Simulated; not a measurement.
Theory: DFT PBE, scalar-relativistic, plane waves, PAW. All cells share a 420 eV cutoff and Γ-centred k meshes spaced at most about 0.3 Å⁻¹ (about 0.25 or finer for metals, 2π included). No spin polarisation.

These are static total energies at zero pressure.

Two forms of Ca₄Ge₂N were relaxed alike.

A.

```yaml
crystal:
  lattice:
    - [6.31100, 0.00000, 0.00000]
    - [-3.15550, 5.46549, 0.00000]
    - [0.00000, 0.00000, 4.88428]
  atoms:
    - { symbol: Ca, position: [0.63910, 0.00000, 0.00000] }
    - { symbol: Ca, position: [0.00000, 0.63910, 0.00000] }
    - { symbol: Ca, position: [0.36090, 0.36090, 0.00000] }
    - { symbol: Ca, position: [0.00000, 0.00000, 0.50000] }
    - { symbol: Ge, position: [0.33333, 0.66667, 0.50000] }
    - { symbol: Ge, position: [0.66667, 0.33333, 0.50000] }
    - { symbol: N, position: [0.00000, 0.00000, 0.00000] }
```

B.

```yaml
crystal:
  lattice:
    - [4.71490, 0.00000, 0.00000]
    - [0.00000, 4.71490, 0.00000]
    - [0.00000, 0.00000, 7.69385]
  atoms:
    - { symbol: Ca, position: [0.00000, 0.50000, 0.00000] }
    - { symbol: Ca, position: [0.50000, 0.00000, 0.00000] }
    - { symbol: Ca, position: [0.00000, 0.00000, 0.70166] }
    - { symbol: Ca, position: [0.00000, 0.00000, 0.29834] }
    - { symbol: Ge, position: [0.50000, 0.50000, 0.67401] }
    - { symbol: Ge, position: [0.50000, 0.50000, 0.32599] }
    - { symbol: N, position: [0.00000, 0.00000, 0.00000] }
```

Problem. Which is lower in energy, and by how much?

Solution. A is lower, by 44 meV/atom. A has space group P-62m (No. 189), 24.1 Å³/atom and no gap on its mesh; B has space group P4/mmm (No. 123), 24.4 Å³/atom and no gap. Counting Ge or N atoms around Ca (for each partner element, those within 1.25 times its shortest distance or 1.15 times the sum of covalent radii, where it is the nearest in units of that sum or under 1.3; a plus sign parts groups by distance over the sum of covalent radii; a slash parts the counts of unlike sites), A has Ca 1+4/2+6 and B has Ca 1+4/2+4. Both come from invented guesses. The lowest form computed isn't among them: it has space group I4/mmm (No. 139), 24.7 Å³/atom and lies 13 meV/atom below the best shown.

A magnetic state wasn't ruled out in cells without spin, among them P-62m, P4/mmm. Cells relaxed within their symmetry can be saddle points. Some types were kept out of the candidates beforehand, so the set may lack a known form.
